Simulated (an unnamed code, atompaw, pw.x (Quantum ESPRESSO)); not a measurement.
## Si: does the PAW (atompaw) potential hold in the solid?

atompaw 4.2.0.5 input, output lines left out:

```
Si 14
GGA-PBE scalarrelativistic loggrid 1500 logderivrange -3 5 201
3 3 0 0 0 0
3 1 2
0 0 0
c
c
v
c
v
2
2.35 1.75 2.15 1.20
y
1.5
n
y
0.05
n
y
-0.2
n
custom rrkj gramschmidtortho sinc
3 0 vpsmatchnc
2.35
1.85
2.35
2.35
2.35
```

Atomic tests: cutoffs needed: 8 Ry and 12 Ry (the cutoffs (Ry, on a coarse ladder) from which the occupation-weighted sum of valence levels, in a spherical-Bessel basis at the reference potential, stays within 10 and 1 mRy of its value at 400 Ry); ghost test: no extra level below or beside the all-electron valence levels (s, p, d, f tested) (spherical-Bessel basis up to 400 Ry, 20 bohr box); lowest eigenvalue of the overlap operator: 0.64 (s channel).

Crystal test: sc Si in pw.x 7.5, no spin, 13³ k-points, Fermi–Dirac smearing 0.01 Ry, cutoffs 40/400 Ry. The lattice is a test structure that the element need not adopt, and mesh and smearing are coarse.

pw.x input:

```
&control
  calculation='scf', prefix='x', pseudo_dir='./', outdir='./tmp', tstress=.true., disk_io='low'
/
&system
  ibrav=0, nat=1, ntyp=1, ecutwfc=40, ecutrho=400, nbnd=9,
  occupations='smearing', smearing='fd', degauss=0.01
/
&electrons
  conv_thr=1e-09, mixing_beta=0.4, electron_maxstep=70
/
ATOMIC_SPECIES
Si 1.0 Si.UPF
CELL_PARAMETERS angstrom
  2.53663389 0.00000000 0.00000000
  0.00000000 2.53663389 0.00000000
  0.00000000 0.00000000 2.53663389
ATOMIC_POSITIONS crystal
Si 0.0000 0.0000 0.0000
K_POINTS automatic
13 13 13 0 0 0
```

```bash
pw.x < Si.scf.in > Si.scf.out
```

How does the run end?

It converges; the pressure is -0.18 GPa against -0.08 GPa from all-electron LAPW.  The log shows:

```
     lattice parameter (alat)  =       4.7935  a.u.
     unit-cell volume          =     110.1463 (a.u.)^3
     number of electrons       =         4.00
     number of Kohn-Sham states=            9
     kinetic-energy cutoff     =      40.0000  Ry
     charge density cutoff     =     400.0000  Ry
     scf convergence threshold =      1.0E-09
     Exchange-correlation= SLA PW PBX PBC
     number of k points=    84  Fermi-Dirac smearing, width (Ry)=  0.0100
     negative rho (up, down):  2.657E-02 0.000E+00
     iteration #  1     ecut=    40.00 Ry     beta= 0.40
     negative rho (up, down):  3.076E-02 0.000E+00
     total energy              =     -46.70255113 Ry
     estimated scf accuracy    <       0.00390283 Ry
     iteration #  2     ecut=    40.00 Ry     beta= 0.40
     negative rho (up, down):  3.769E-02 0.000E+00
     total energy              =     -46.70215938 Ry
     estimated scf accuracy    <       0.00141737 Ry
     iteration #  3     ecut=    40.00 Ry     beta= 0.40
     negative rho (up, down):  3.711E-02 0.000E+00
     total energy              =     -46.70218452 Ry
     estimated scf accuracy    <       0.00000258 Ry
     iteration #  4     ecut=    40.00 Ry     beta= 0.40
     negative rho (up, down):  3.717E-02 0.000E+00
     total energy              =     -46.70218594 Ry
     estimated scf accuracy    <       0.00000025 Ry
     iteration #  5     ecut=    40.00 Ry     beta= 0.40
     negative rho (up, down):  3.706E-02 0.000E+00
     total energy              =     -46.70218596 Ry
     estimated scf accuracy    <       0.00000003 Ry
     iteration #  6     ecut=    40.00 Ry     beta= 0.40
     negative rho (up, down):  3.707E-02 0.000E+00
     the Fermi energy is     8.8382 ev
!    total energy              =     -46.70218596 Ry
     estimated scf accuracy    <          5.6E-10 Ry
     smearing contrib. (-TS)   =      -0.00205159 Ry
     convergence has been achieved in   6 iterations
     negative rho (up, down):  3.707E-02 0.000E+00
          total   stress  (Ry/bohr**3)                   (kbar)     P=       -1.80
```

Timing: one of the runs behind this, made with atompaw, needed 1.8 s of wall time on one thread of Intel Xeon Platinum 8375C. Command: `atompaw < Si.input > Si.log`. The machine was shared, so the time is rough.
